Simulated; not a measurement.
The calculation used DFT PBE, scalar-relativistic, plane waves, PAW. All cells share a 420 eV cutoff and Γ-centred k meshes spaced about 0.3 Å⁻¹ or finer (0.25 for metals, 2π included). No spin polarisation.

Temperature and zero-point effects are left out.

Two relaxed structures of Ga2As3:

A.

```yaml
crystal:
  lattice:
    - [1.92639, 1.11220, 8.07730]
    - [-1.92639, 1.11220, 8.07730]
    - [0.00000, -2.22441, 8.07730]
  atoms:
    - { symbol: Ga, position: [0.39230, 0.39230, 0.39230] }
    - { symbol: Ga, position: [0.60770, 0.60770, 0.60770] }
    - { symbol: As, position: [0.80521, 0.80521, 0.80521] }
    - { symbol: As, position: [0.19479, 0.19479, 0.19479] }
    - { symbol: As, position: [0.00000, 0.00000, 0.00000] }
```

B.

```yaml
crystal:
  lattice:
    - [4.03076, 0.00000, 0.00000]
    - [-2.01538, 3.49074, 0.00000]
    - [0.00000, 0.00000, 16.61260]
  atoms:
    - { symbol: Ga, position: [0.00000, 0.00000, 0.44780] }
    - { symbol: Ga, position: [0.33333, 0.66667, 0.64829] }
    - { symbol: Ga, position: [0.33333, 0.66667, 0.04688] }
    - { symbol: Ga, position: [0.66667, 0.33333, 0.24711] }
    - { symbol: As, position: [0.66667, 0.33333, 0.39764] }
    - { symbol: As, position: [0.00000, 0.00000, 0.59840] }
    - { symbol: As, position: [0.33333, 0.66667, 0.79904] }
    - { symbol: As, position: [0.00000, 0.00000, 0.99019] }
    - { symbol: As, position: [0.33333, 0.66667, 0.19709] }
    - { symbol: As, position: [0.66667, 0.33333, 0.86856] }
```

Task: Which would you expect to be lower, and how large is the difference?

Result: B is lower, by 199 meV/atom. A has the tetradymite type, space group R-3m (No. 166), 20.8 Å³/atom and no gap on its mesh; B has space group P3m1 (No. 156), 23.4 Å³/atom and a gap of 0.20 eV. Counting As atoms around Ga (those within 1.25 times the shortest such distance or 1.15 times the sum of covalent radii, 1.27 where that leaves under three; a plus sign parts nearer from farther groups), A has Ga 3+3 and B has Ga 4. A and B both hold As–As nets. In A, Ga is surrounded by 3 As at 2.64 Å and 3 As at 2.94 Å; As on a site of symmetry 3m has 3 As at 2.61 Å and 3 Ga at 2.94 Å; As on a site of symmetry -3m has 6 Ga at 2.64 Å. In B, Ga on its first site is surrounded by 4 As at 2.47–2.50 Å; Ga on its second site has 4 As at 2.47–2.50 Å; As on its first site is surrounded by 4 Ga at 2.47–2.50 Å; 7 more sites not described. Both come from trial cells of a structure search.

Weakly bound directions are ill-defined at this level, which has no dispersion term (P3m1), and this can change margins and order among such cells. Kohn–Sham gaps at this level usually fall short of measured ones. In R-3m an odd number of electrons in the primitive cell allows no gap without spin; a larger cell or a magnetic state could open one. Small gaps are read on the mesh alone, and bands can cross between its points. With atoms moved at random, B came back. A had no clear such test and can be a saddle point.

Wall times, where recorded: PBE cell relaxation (2 runs, 5 to 10 atoms), 2.6 to 5.2 min each on one thread; PBE phonon run, 34 min on 3 threads. They ran on Intel Xeon 6975P-C (Granite Rapids). Launch command of the longest: `dft run input.yaml --threads 3 --pin off --max-ram 7680MiB --backend cpu --events-out ev --progress --plain --runs-dir out`. Each time covers all that its run computed. The hosts were shared with other jobs. The program was a development build.
